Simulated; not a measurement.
Method: DFT PBE, scalar-relativistic, plane waves, PAW, and for the lanthanide a 4f-in-core norm-conserving potential. All cells share a 660 eV cutoff and Γ-centred k meshes spaced at most about 0.3 Å⁻¹ (about 0.25 or finer for metals, 2π included). Collinear spin in cells that started with moments and kept them past the coarse steps, no spin elsewhere.

All energies are static (0 K, no zero-point motion).

Two forms of PrWCl₂ were relaxed alike.

A. (no spin)

```
Pr W Cl
1.0
     4.92215    0.00000    0.00000
     0.00000    4.92215    0.00000
     0.00000    0.00000    3.30658
Pr W Cl
1 1 2
Direct
  0.50000 0.50000 0.50000
  0.00000 0.00000 0.00000
  0.50000 0.00000 0.00000
  0.00000 0.50000 0.00000
```

B. (site moments W 2.2 μB)

```
Pr W Cl
1.0
     4.52418    0.00000    0.00000
     0.00000    4.52418    0.00000
     0.00000    0.00000    4.22561
Pr W Cl
1 1 2
Direct
  0.00000 0.00000 0.00000
  0.50000 0.50000 0.00000
  0.50000 0.00000 0.50000
  0.00000 0.50000 0.50000
```

**Question.** Which would you expect to be lower, and how large is the difference?

**Answer.** A is lower, by 172 meV/atom. A has space group P4/mmm (No. 123), 20.0 Å³/atom and no gap on its mesh; B has space group P4/mmm (No. 123), 21.6 Å³/atom and no gap. Counting Cl atoms around Pr and W (those within 1.25 times the shortest such distance or 1.15 times the sum of covalent radii, 1.27 where that leaves under three), A has Pr 8, W 4 and B has Pr 8, W 8. Their magnetic states differ too. The denser one is the lower, and pressure would at first widen the difference. Even the lower one lies +0.04 eV/atom against the reference forms of the elements (uncorrected), a margin that errors in the energy of the gaseous reference can exceed. In A, Pr has 8 Cl at 2.96 Å, 2 Pr at 3.31 Å and 8 W at 3.85 Å; around W lie 4 Cl at 2.46 Å, 2 W at 3.31 Å and 8 Pr at 3.85 Å; around Cl lie 2 W at 2.46 Å and 4 Pr at 2.96 Å. In B, around Pr lie 8 Cl at 3.10 Å and 4 W at 3.20 Å; W is surrounded by 8 Cl at 3.10 Å and 4 Pr at 3.20 Å; Cl has 4 Pr at 3.10 Å, 4 W at 3.10 Å and 4 Cl at 3.20 Å. Both come from invented guesses.

These runs have no spin–orbit coupling, which can matter for W. In P4/mmm at 20.0 Å³/atom an odd number of valence electrons (the lanthanide is held trivalent, its 4f shell in the core) allows no gap without spin; another valence of the lanthanide, a larger cell or a magnetic state could open one. A magnetic state wasn't ruled out in cells without spin, among them P4/mmm at 20.0 Å³/atom. Another magnetic order may lie lower. Cells relaxed within their symmetry can be saddle points.

The lanthanide is trivalent by construction, without f bands, f moments or other valences.

Time and hardware: of two of the runs behind this (PBE cell relaxation; inputs of 4 atoms), the shorter took 5.1 min of wall time and the longer 15 min, on one thread of Intel Xeon at 2.5 GHz (Skylake/Cascade Lake). Launch command: `dft run input.yaml --threads 1 --pin off --max-ram 2560MiB --backend cpu --events-out ev --progress --plain --runs-dir out`. The hosts were shared with other jobs. The program was a development build.
